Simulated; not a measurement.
Theory: DFT PBE, scalar-relativistic, plane waves, PAW. All cells share a 420 eV cutoff and Γ-centred k meshes spaced at most about 0.3 Å⁻¹ (2π included). No spin polarisation.

Temperature and zero-point effects are left out.

Two forms of AlB2Sb3 were relaxed alike.

1.

Space group Cmc2_1 (No. 36). a = 11.839 Å, b = 6.828 Å, c = 6.454 Å, α = 90.00°, β = 90.00°, γ = 90.00°
| atom | site | symmetry | x | y | z |
| --- | --- | --- | --- | --- | --- |
| Al | 4a | m.. | 0.0000 | 0.8340 | 0.5005 |
| B | 8b | 1 | 0.6728 | 0.8459 | 0.5008 |
| Sb | 8b | 1 | 0.8143 | 0.6554 | 0.6403 |
| Sb | 4a | m.. | 0.0000 | 0.2152 | 0.5923 |

2.

Space group Cc (No. 9). a = 6.851 Å, b = 11.923 Å, c = 6.777 Å, α = 90.00°, β = 108.70°, γ = 90.00°
| atom | site | symmetry | x | y | z |
| --- | --- | --- | --- | --- | --- |
| Al | 4a | 1 | 0.5008 | 0.4172 | 0.0041 |
| B | 4a | 1 | 0.5022 | 0.0845 | 0.9996 |
| B | 4a | 1 | 0.9991 | 0.2609 | 0.9998 |
| Sb | 4a | 1 | 0.9081 | 0.4220 | 0.1373 |
| Sb | 4a | 1 | 0.8526 | 0.1070 | 0.1006 |
| Sb | 4a | 1 | 0.3623 | 0.2333 | 0.1336 |

Problem. Which would you expect to be lower, and how large is the difference?

Solution. Cell 1 is lower, by 21 meV/atom. Cell 1 has Al and B ordered on wurtzite sites, space group Cmc2_1 (No. 36), 21.7 Å³/atom and a gap of 0.60 eV on its mesh; cell 2 has Al and B ordered on zinc blende sites, space group Cc (No. 9), 21.8 Å³/atom and a gap of 0.51 eV. Even the lower one lies +0.28 eV/atom against the reference forms of the elements (uncorrected), so neither is stable at this level. In cell 1, around Al lie 4 Sb at 2.66–2.67 Å; B has 4 Sb at 2.30–2.33 Å; Sb on a site of symmetry 1 has 3 B at 2.30–2.33 Å and 1 Al at 2.67 Å; 1 more site not described. In cell 2, Al is surrounded by 4 Sb at 2.61–2.65 Å; B on its first site is surrounded by 4 Sb at 2.29–2.33 Å; Sb on its first site has 3 B at 2.31–2.33 Å and 1 Al at 2.64 Å; 3 more sites not described. Both come from invented guesses.

Spin–orbit coupling, which can matter for Sb, is left out. Kohn–Sham gaps at this level usually fall short of measured ones. The missing spin–orbit coupling can work the other way here. Cells relaxed within their symmetry can be saddle points.
